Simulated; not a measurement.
# MnN: frozen-core PAW against all-electron methods

```xyz
2
Lattice="0.0000 2.0534 2.0534 2.0534 0.0000 2.0534 2.0534 2.0534 0.0000" Properties=species:S:1:pos:R:3 pbc="T T T"
Mn    0.0000    0.0000    0.0000
N     2.0534    2.0534    2.0534
```

Atoms are numbered in the order listed.

The cell was built from the rocksalt type and relaxed in the same program, and has space group Fm-3m; it needn't be a known or the stable phase.

The magnetic state is the one reached from the start moments; no search over orders was made, so it needn't be the ground state.

All numbers are computed: DFT, r2SCAN, PAW with the program's default frozen-core files, scalar-relativistic; DFT, r2SCAN, all-electron LAPW, scalar-relativistic.

For PAW: a Γ-centred 14×14×14 k mesh, Fermi–Dirac smearing of 0.05 eV, cutoff 500 eV, spin-polarised from start moments Mn1 4 μB; the PAW files were made with PBE, and the program remakes their frozen cores for this functional. LAPW targets a basis error of 0.25 meV/atom. The runs share mesh, smearing and spin set-up. Plane-wave (PAW) pressures include the program's estimate of the Pulay term.

Stress and pressure are positive in compression.

Levels count from the Fermi level.

```csv
quantity,PAW,LAPW
pressure (GPa),12.09,12.04
moment of the cell (μB),3.474,3.482
highest filled spin-up level at W (eV),-1.057,-1.059
lowest empty spin-up level at W (eV),0.072,0.064
highest filled spin-up level at Γ (eV),-1.943,-1.952
lowest empty spin-up level at Γ (eV),5.868,5.899
highest filled spin-up level at K (eV),-0.476,-0.481
lowest empty spin-up level at K (eV),0.311,0.304
```

PAW's pressure differs from the LAPW value by +0.05 GPa.

Time and hardware: of two timed runs behind this (inputs of 2 atoms), the shorter needed 20 s of wall time and the longer 3.4 min, on one thread of Arm Neoverse V1. Launch command: `dft run input.yaml --threads 1 --pin off --max-ram 3072MiB --backend cpu --events-out ev --progress --plain --runs-dir out`. The hosts were shared, so the times are rough. The program was a development build.
